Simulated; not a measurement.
## Structure search for Hf₃B

Computed with an electronic-structure code, DFT PBE, scalar-relativistic, plane waves, PAW. All cells share a 420 eV cutoff and Γ-centred k meshes spaced at most about 0.3 Å⁻¹ (about 0.25 or finer for metals, 2π included). No spin polarisation.

Formation energies are uncorrected and refer to the elements' standard structures at the same level.

Temperature and zero-point effects are left out. Only the structures computed here compete, so a lower one can exist. Spin–orbit coupling, which can matter for Hf, is left out.

Invented guesses were relaxed alike, and ends that match in structure were merged. ΔE counts from the first row. Coordination counts Hf atoms around B (those within 1.25 times the shortest such distance or 1.15 times the sum of covalent radii; a plus sign parts nearer from farther groups). The ends were matched against large subsets of the Crystallography Open Database and the Materials Project, so a missing match doesn't prove that a structure is unreported.

```
#                   reached from               type and space group  atoms  Å³/atom  coordination  ΔE (meV/atom)  gap on mesh (eV)  in databases
1      Cu3Au (L1_2) type (Pm-3m)      Cu3Au (L1_2), Pm-3m (No. 221)      4     17.6          B 12              0              0.00      no match
2  Ni3Sn (D0_19) type (P6_3/mmc)  Ni3Sn (D0_19), P6_3/mmc (No. 194)      8     17.6          B 12             34              0.00      no match
3             Mo3Os type (Pm-3n)               A15, Pm-3n (No. 223)      8     18.0          B 12             51              0.00      no match
4       BiF3 (D0_3) type (Fm-3m)       BiF3 (D0_3), Fm-3m (No. 225)      4     17.6         B 8+6            291              0.00      no match
```

The lowest: Space group Pm-3m (No. 221), cubic, a = 4.127 Å. Hf is surrounded by 4 B at 2.92 Å and 8 Hf at 2.92 Å; B has 12 Hf at 2.92 Å. Its energy over the elements is +0.31 eV/atom. A positive value: parting into the elements would lower its energy. An observed structure of this formula, if there is one, may be missing.

```
Hf B
1.0
     4.12689    0.00000    0.00000
     0.00000    4.12689    0.00000
     0.00000    0.00000    4.12689
Hf B
3 1
Direct
  0.00000 0.50000 0.50000
  0.50000 0.00000 0.50000
  0.50000 0.50000 0.00000
  0.00000 0.00000 0.00000
```

The second: Space group P6_3/mmc (No. 194), hexagonal, a = 5.867 Å, c = 4.732 Å. Around Hf lie 8 Hf at 2.81–3.05 Å and 4 B at 2.87–2.93 Å; around B lie 12 Hf at 2.87–2.93 Å. Counting Hf atoms around B, the first and the second both have B 12. Cells relaxed within their symmetry can be saddle points.

```
Hf B
1.0
     5.86741    0.00000    0.00000
    -2.93371    5.08133    0.00000
     0.00000    0.00000    4.73241
Hf B
6 2
Direct
  0.82651 0.65303 0.25000
  0.17349 0.82651 0.75000
  0.34697 0.17349 0.25000
  0.17349 0.34697 0.75000
  0.82651 0.17349 0.25000
  0.65303 0.82651 0.75000
  0.33333 0.66667 0.25000
  0.66667 0.33333 0.75000
```

Some candidate types were left out of the draw beforehand, so a known form may be missing.
